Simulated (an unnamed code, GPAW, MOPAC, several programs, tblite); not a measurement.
Many methods on one cell: HfOSe (Janus 1T monolayer)

HfOSe (Janus 1T monolayer), relaxed with r2SCAN in the unnamed code, was computed with several methods. The sheet's in-plane cell has a = 3.454 Å, b = 3.454 Å (γ = 120.0°), and its outermost atoms lie 2.52 Å apart along the normal. Hf has 3 O at 2.15 Å and 3 Se at 2.64 Å; O has 3 Hf at 2.15 Å; Se has 3 Hf at 2.64 Å. Values at 0 K without nuclear motion; spin polarisation is off, and the phase may be a hypothetical one.

```
CELL_PARAMETERS angstrom
3.45389 0.00000 0.00000
-1.72695 2.99116 0.00000
0.00000 0.00000 30.04169
ATOMIC_POSITIONS crystal
Hf 0.00000 0.00000 0.30987
O 0.33333 0.66667 0.33644
Se 0.66667 0.33333 0.25243
```
The sheet repeats along a and b alone.

Gaps and times are for a single point on this cell. Times are rough, from shared hosts (Intel Xeon 6975P-C), and each method has its own mesh and cell size. A dagger marks a closed or tiny gap in a crystal that DFT finds insulating: a failure of the method or a wrong SCF state. PM7 (MOPAC): levels, charges or heat of formation failed a check of plausibility, so no values are given. PM6 (MOPAC), PM7 (MOPAC), GFN1-xTB (tblite), GFN2-xTB (tblite) treat a cluster of cells at its zone centre, which samples few k points: where these miss a band edge, the gap comes out too large for that reason alone. Gaps from k meshes are read at a limited set of points (mesh, symmetry points, PBE's band edges), so each method's own least gap may be somewhat smaller. xTB and the PM methods were fitted mostly to molecules, and can miss a solid's gap by electronvolts. Minimal bases can be far off for gaps. GLLB-SC's gap includes the derivative discontinuity. d marks a direct gap, i an indirect one (no mark: not told apart), a dash a value that wasn't computed or didn't pass its checks.

```csv
method,kind,gap (eV),atoms computed,processor time
GFN1-xTB (tblite),tight binding,0.54,27,
GFN2-xTB (tblite),tight binding,0.24†,27,
PM7 (MOPAC),semi-empirical,–,27,
light PBE (260 eV and a coarse mesh),light plane-wave,1.20 i,3,3.6 s
PM6 (MOPAC),semi-empirical,2.87,27,
PBE,semilocal,1.20 i,3,17 s
PBE/single zeta (GPAW),small basis,1.24 i,3,
r2SCAN,semilocal,1.52 i,3,32 s
GLLB-SC (GPAW),model potential,2.12,3,
```

Against r2SCAN (1.52 eV) and with closed or daggered gaps left aside, the nearest gap at the points sampled is that of PBE/single zeta (GPAW) (-0.28 eV) and the farthest that of PM6 (MOPAC) (+1.35 eV). r2SCAN is only a yardstick of convenience: semilocal gaps usually lie below measured ones, which GLLB-SC and hybrids aim to mend.

No spin-orbit coupling is included; it can move band edges with weight on the heavy atoms by tenths of an eV.
